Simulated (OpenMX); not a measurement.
Runs of OpenMX 3.8.5 on ZrB. The structure is orthorhombic, space group Pmm2 (No. 25). The conventional cell has a = 3.350 Å, b = 3.399 Å, c = 2.982 Å, α = 90.00°, β = 90.00°, γ = 90.00°. Around Zr (site symmetry mm2) lie 8 B at 2.63 to 3.03 Å and 2 Zr at 2.98 Å. B (site symmetry mm2) has 8 Zr at 2.63 to 3.03 Å and 2 B at 2.98 Å as nearest neighbours. The cell was built by a generator and needn't be a form met in nature.

```tsv
cell	gap on the mesh (eV)	pressure (GPa)	largest force (eV/Å)
Pmm2, 16.98 Å³/atom	none	-17.8	0.05
Pmm2, 16.32 Å³/atom	none	(b)	0.16
Pmm2, 15.67 Å³/atom	none	-11.2	0.29
Pmm2, 15.02 Å³/atom	none	-6.6	(a)
Pmm2, 14.37 Å³/atom	none	-0.8	0.60
Pmm2, 17.63 Å³/atom	none	-20.1	0.06
```

Alike in all rows: task single point; level PBE; potentials or basis OpenMX 2013 PBE set, Zr7.0-s3p2d2, B7.0-s2p2d1, grid cutoff 400 Ry; no spin polarisation; k mesh 7 × 7 × 7; smearing fermi-dirac 0.05 eV.

Question: Estimate the missing entries.

Answer: (a) 0.44; (b) -14.8.

Caveats: the basis of atomic orbitals isn't converged, which shifts pressures, moduli and gaps.

A k mesh can miss the band edges, and the runs leave out spin-orbit coupling on Zr.

A gap of «none» marks a metal or a gap under the smearing width.

Cost: 6 timed runs behind this (PBE single point; inputs of 2 atoms) took 67 to 89 s of wall time each (median 79 s), on one thread of Arm Neoverse V1. Launch command: `openmx ZrB.dat -nt 1 > ZrB.std`. The hosts were shared, so the times are rough.
